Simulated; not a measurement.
A set of 12 reactions (hydrogen abstraction), with CCSD(T)/CBS values in kJ/mol:

```
                                                          reaction      ΔE
    `[NH2][GaH][O][SiH3]` + `[CH3]`• → `[NH2][Ga][O][SiH3]`• + CH₄  -101.0
          `[F][GeH2][F]` + `F[C](F)F`• → `[F][GeH][F]`• + `FC(F)F`   -90.6
                  `CO[SiH2]C#N` + `[SiH3]`• → `CO[SiH]C#N`• + SiH₄     6.4
               `N[SiH]([SiH3])Cl` + Cl• → `N[Si]([SiH3])Cl`• + HCl   -52.0
                  `F[Si](F)(S)Cl` + Cl• → `F[Si](F)([S])Cl`• + HCl   -48.1
`O[SiH2][O][GeH2][OH]` + `[SiH3]`• → `O[SiH][O][GeH2][OH]`• + SiH₄     6.9
            `C#[C][SnH2][F]` + `[SiH3]`• → `C#[C][SnH][F]`• + SiH₄   -66.4
             `F[Si](F)(F)[SiH3]` + F• → `F[Si](F)(F)[SiH2]`• + H–F  -200.7
                     `C[BH][GeH3]` + `[OH]`• → `C[B][GeH3]`• + H₂O   -83.0
                `N[SiH]([SiH3])Cl` + F• → `N[Si]([SiH3])Cl`• + H–F  -197.4
                  `C[BH][GeH3]` + `[SiH3]`• → `C[B][GeH3]`• + SiH₄    39.7
     `F[Si](F)(F)[SiH3]` + `[SiH3]`• → `F[Si](F)(F)[SiH2]`• + SiH₄   -11.7
```

Isolated molecules relaxed with PBE0-D4/def2-TZVP; ΔE leaves out vibrations. CCSD(T)/CBS adds triple-zeta CCSD(T) − MP2 to the extrapolated MP2 energy (def2 sets, frozen cores). This one scheme is used for every species, atoms too. Functionals use def2-TZVPP. B3LYP here is the variant with VWN-RPA as its local correlation; programs differ in this. No spin–orbit coupling; open shells (•) take unrestricted orbitals. Spin–orbit coupling would lower the free atoms: a little for Cl, F. def2 core potentials past Kr. Bonds to Ga, Ge, Sn are less sure, by a few kJ/mol each and by 10 to 20 or more in all where they break to atoms, as the def2 sets lack core-valence functions. Scalar relativity is left out up to krypton. One conformer a species, not always the lowest.

Task: Give the mean, mean absolute and largest difference (level minus CCSD(T)/CBS, kJ/mol) for: r2SCAN-D4, PBE0-D4, B3LYP-D4, ωB97M-V, B2PLYP, r2SCAN, HF/def2-TZVPP, MP2/def2-TZVPP, CCSD/def2-TZVPP, CCSD(T)/def2-TZVPP, HF/def2-QZVPP, MP2/def2-QZVPP, HF/CBS(def2), CCSD/CBS(def2). (An estimate is asked.)

Result: Computed: 
| level | mean | mean absolute | largest |
| --- | --- | --- | --- |
| r2SCAN-D4 | -4.8 | 5.1 | -18.3 |
| PBE0-D4 | -3.1 | 4.7 | -13.5 |
| B3LYP-D4 | -2.8 | 6.4 | -12.7 |
| ωB97M-V | -0.6 | 7.1 | 13.5 |
| B2PLYP | -0.8 | 4.3 | -10.8 |
| r2SCAN | -4.9 | 5.2 | -18.5 |
| HF/def2-TZVPP | 33.4 | 34.7 | 112.0 |
| MP2/def2-TZVPP | -3.2 | 6.5 | -16.1 |
| CCSD/def2-TZVPP | 6.8 | 6.8 | 21.3 |
| CCSD(T)/def2-TZVPP | 3.7 | 4.3 | 13.3 |
| HF/def2-QZVPP | 32.8 | 34.1 | 109.9 |
| MP2/def2-QZVPP | -5.5 | 8.3 | -23.1 |
| HF/CBS(def2) | 32.7 | 34.0 | 109.6 |
| CCSD/CBS(def2) | 3.2 | 3.3 | 8.0 |

The largest T1 diagnostic in the set is 0.019, for `CO[SiH]C#N`• (customary mark 0.045).

CCSD(T)/CBS is a level of theory with its own doubt, and the functionals carry their triple-zeta basis error, so these figures describe this set and don't rank the functionals.

Wall-clock times of runs on species here (2 to 11 atoms): PBE0-D4/def2-TZVPP single point (28 runs), 0.15 to 11 s each on 2 to 4 threads; r2SCAN-D4/def2-TZVPP single point (28 runs), 0.45 to 20 s each on 2 to 4 threads; CCSD(T)/def2-QZVPP single point (9 runs), 0.75 to 44 s each on 2 to 4 threads; wB97M-V/def2-TZVPP single point (28 runs), 0.55 to 48 s each on 2 to 4 threads; PBE0-D4/def2-TZVP relaxation (28 runs), 0.65 s to 2.8 min each on 2 to 4 threads, plus one NVIDIA H100 GPU for 3 of the runs; PBE0-D4/def2-TZVP vibrational analysis (26 runs), 0.8 s to 3.4 min each on 2 to 4 threads, plus one NVIDIA H100 GPU for one of the runs. They ran on various AMD EPYC, Arm Neoverse and Intel Xeon processors (where recorded). Some hosts and some GPUs were shared, so the times are rough. The program was a development build.
